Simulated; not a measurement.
## ZrC in the WC-type structure

Computed with an electronic-structure code (plane waves, PAW, 420 eV cutoff): PBE, scalar-relativistic, no spin polarisation, 12×12×12 k-mesh, Gaussian smearing of 0.05 eV. The datasets are the program's generated set soft_2.

```
CELL_PARAMETERS angstrom
3.26953 0.00000 0.00000
-1.63477 2.83150 0.00000
0.00000 0.00000 2.93973
ATOMIC_POSITIONS crystal
Zr 0.00000 0.00000 0.00000
C 0.66667 0.33333 0.50000
```

The start was a prototype's sites filled with these elements. The Crystallography Open Database lists the compound in space group Fm-3m (rock salt), so this is a trial structure.

The geometry was relaxed with PBE and stays fixed; the gap of the first row includes a band path, the others are on their meshes. A negative pressure means that the level wants a smaller cell.

```
                       level    k-mesh  gap (eV)  P (GPa)  rough cost (core-min)
                         PBE  12×12×12     metal      0.0                      –
                       HSE06     8×8×8      0.04     -2.5                    2.1
PBE with spin–orbit coupling  12×12×12     metal      0.0                    0.8
                         LDA  12×12×12     metal     -9.1                   0.14
```

**Question.** What do the gap and the pressure become under r²SCAN (12×12×12, 500 eV)?

**Answer.** Gap zero (metallic), pressure -0.3 GPa; cost roughly 23 core-seconds.

**Question.** And under PBEsol (12×12×12): gap, pressure?

**Answer.** Gap zero (metallic), pressure -5.3 GPa; cost roughly 8 core-seconds.

**Reading the ladder.**

To first order a pressure P at this geometry moves the equilibrium volume by ΔV/V ≈ P/B0, with B0 = 184 GPa from PBE's equation of state: PBEsol −5.26/184.0 = −2.9 %, about 13.2 Å³/atom; LDA −9.06/184.0 = −4.9 %, about 12.9 Å³/atom; HSE06 −2.48/184.0 = −1.3 %, about 13.4 Å³/atom (from 13.61). These are estimates, not relaxations.

The pressures rise from LDA over PBEsol to PBE. The gradient terms favour an uneven density and so weaken the binding; PBEsol's are smaller than PBE's, and LDA has none.

Gaps under 0.15 eV aren't resolved from a metal at this smearing.

A gap on the mesh alone may close between its points.

The hybrid's mesh is coarser. The hybrid's pressure is less tightly converged. Pressures are a third of the stress tensor's trace; costs are rough, on shared cores (Arm Neoverse N1).
